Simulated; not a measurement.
## Ga started in the widest void in wurtzite GaN, 97 atoms, charge +2

All numbers come from an electronic-structure code (PAW, plane waves, no spin–orbit coupling) at the single k point (¼, ¼, ¼) without its symmetry partners. The atoms were relaxed with PBEsol in a fixed cell; other functionals are single points on those atoms unless said otherwise. The valence top and gap of the host come from its small cell on a dense mesh, with the band extrema sought between the mesh points, lined up by the mean potential, PBEsol gap 1.87 eV, HSE06 gap 3.19 eV, r²SCAN gap 2.35 eV. The charge correction uses an assumed dielectric constant of 9.5.

Cell: a = 9.548 Å, b = 11.025 Å, c = 10.371 Å, α = 90.00°, β = 90.00°, γ = 90.00°.

Nearest atoms after relaxation, from the placed atom (for vacancies from the middle of the vacant sites): N at 1.96 Å, N at 1.97 Å, N at 1.97 Å, Ga at 2.41 Å, Ga at 2.41 Å, Ga at 2.41 Å, Ga at 2.51 Å, Ga at 2.51 Å.

Chemical potentials μ are those of reference phases of the elements at zero temperature by the same functional (the usual solids, diamond for C, grey Sn, and the molecules H2, N2, O2, F2, Cl2, Br2 and S8).

| functional | E(defect) − E(host) − Σ nμ + q·E_VBM (eV) | monopole (eV) | alignment (eV) | formation energy at E_F = VBM (eV) | moment (μB) | wall time, shared host |
| --- | --- | --- | --- | --- | --- | --- |
| PBEsol | 2.89 | 0.83 | 0.23 | 3.95 | 1.0 | 7.6 s on NVIDIA GB200 (relaxation) |
| HSE06 | 2.01 | 0.83 | 0.25 | 3.09 | 1.0 | 75 s on NVIDIA GB200 |
| r²SCAN | 3.00 | 0.83 | 0.24 | 4.07 | 1.0 | 7 s on NVIDIA GB200 |

HSE06 one-electron levels near the gap (the ten most localised at most), from the host's valence top, not corrected for the charge's images:

| level (eV) | spin | filling | atoms sharing it | element of the atom with most weight |
| --- | --- | --- | --- | --- |
| -0.18 | up | 1.00 | 55.4 | spread |
| -0.16 | down | 1.00 | 57.5 | spread |
| -0.08 | up | 1.00 | 54.2 | spread |
| -0.07 | down | 1.00 | 55.3 | spread |
| 2.22 | up | 1.00 | 8.7 | Ga |

r²SCAN one-electron levels near the gap (the ten most localised at most), from the host's valence top, not corrected for the charge's images:

| level (eV) | spin | filling | atoms sharing it | element of the atom with most weight |
| --- | --- | --- | --- | --- |
| -0.16 | up | 1.00 | 56.2 | spread |
| -0.14 | down | 1.00 | 57.7 | spread |
| -0.06 | up | 1.00 | 54.5 | spread |
| -0.05 | down | 1.00 | 55.4 | spread |
| 1.94 | up | 1.00 | 9.3 | Ga |

The charge may sit partly in a band of the host, at the cell's one k point and not at the band edge; then the formation energy is too high and the charge correction doesn't apply as it stands.

All elements are taken at their own reference at once; growth conditions shift these energies, within the limits that competing phases set.

One k point and a cell of this size can leave errors of several tenths of an eV in such numbers.
